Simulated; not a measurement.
Step by step: YbI2, relaxation of cell and atoms

All numbers below come from an electronic-structure code, DFT, PBE, PAW with the program's default frozen-core files, scalar-relativistic.

Command: `dft run input.yaml --threads 1 --pin off --max-ram 3072MiB --backend cpu --events-out ev --progress --plain --runs-dir out` The run took 78 s on 1 thread of Arm Neoverse V1 (shared host), peak memory 0.46 GiB.

```yaml
crystal:
  lattice:
    - [0.0, 3.5089943919, 3.5089943919]
    - [3.5089943919, 0.0, 3.5089943919]
    - [3.5089943919, 3.5089943919, 0.0]
  atoms:
    - { symbol: Yb, position: [0.0, 0.0, 0.0] }
    - { symbol: I, position: [0.25, 0.25, 0.25] }
    - { symbol: I, position: [0.75, 0.75, 0.75] }
kpoints:
  mp_grid: { grid: [9, 9, 9] }
scf:
  occupations: { method: fermi_dirac, width: 0.05 }
hamiltonian:
  xc: pbe
  pseudopotentials: { kind: paw }
output:
  forces: true
  stress: true
relax:
  f_tol: 0.005
  max_steps: 80
  cell: {}
```

Semilocal functionals without a Hubbard term describe localised f shells poorly; where the shell is localised, the real material differs.

No spin–orbit coupling, which matters for the heavy atoms here.

The cell is built from the fluorite type as a first guess.

The cutoff is 420 eV; energies and pressures of the walk include the program's estimate of the Pulay term.

Each frame lists the cell vectors (Å), then Cartesian positions (Å); symmetry keeps all forces zero. Free energies count from the first step, -28823.6756 eV.

The walk took 8 evaluations in all; steps that aren't listed are left out.

Step 1: E = 0.0 meV, P = 15.77 GPa

```
cell 0.0000 3.5090 3.5090 3.5090 0.0000 3.5090 3.5090 3.5090 0.0000
Yb    0.0000    0.0000    0.0000
I     1.7545    1.7545    1.7545
I     5.2635    5.2635    5.2635
```

Step 2: E = -859.0 meV, P = 6.38 GPa

```
cell 0.0000 3.6776 3.6776 3.6776 0.0000 3.6776 3.6776 3.6776 0.0000
Yb    0.0000    0.0000    0.0000
I     1.8388    1.8388    1.8388
I     5.5164    5.5164    5.5164
```

Step 3: E = -1135.0 meV, P = 1.85 GPa

```
cell 0.0000 3.8125 3.8125 3.8125 0.0000 3.8125 3.8125 3.8125 0.0000
Yb    0.0000    0.0000    0.0000
I     1.9063    1.9063    1.9063
I     5.7188    5.7188    5.7188
```

Step 5: E = -1170.9 meV, P = -0.01 GPa

```
cell 0.0000 3.8882 3.8882 3.8882 0.0000 3.8882 3.8882 3.8882 0.0000
Yb    0.0000    0.0000    0.0000
I     1.9441    1.9441    1.9441
I     5.8324    5.8324    5.8324
```

Step 6: E = -1187.1 meV, P = 0.22 GPa (the cell of the step before, solved again on a basis chosen afresh, hence the jump)

(1) How does the relaxation end?

Results:

(1) It converges, with a = 7.796 Å, b = 7.796 Å, c = 7.796 Å, α = 90.00°, β = 90.00°, γ = 90.00° (conventional cell, space group Fm-3m). The last solve (on a basis chosen afresh for the final cell, so its energy is not quite comparable) gives E = -1187.8 meV, P = 0.04 GPa:
```
cell 0.0000 3.8979 3.8979 3.8979 0.0000 3.8979 3.8979 3.8979 0.0000
Yb    0.0000    0.0000    0.0000
I     1.9489    1.9489    1.9489
I     5.8468    5.8468    5.8468
```
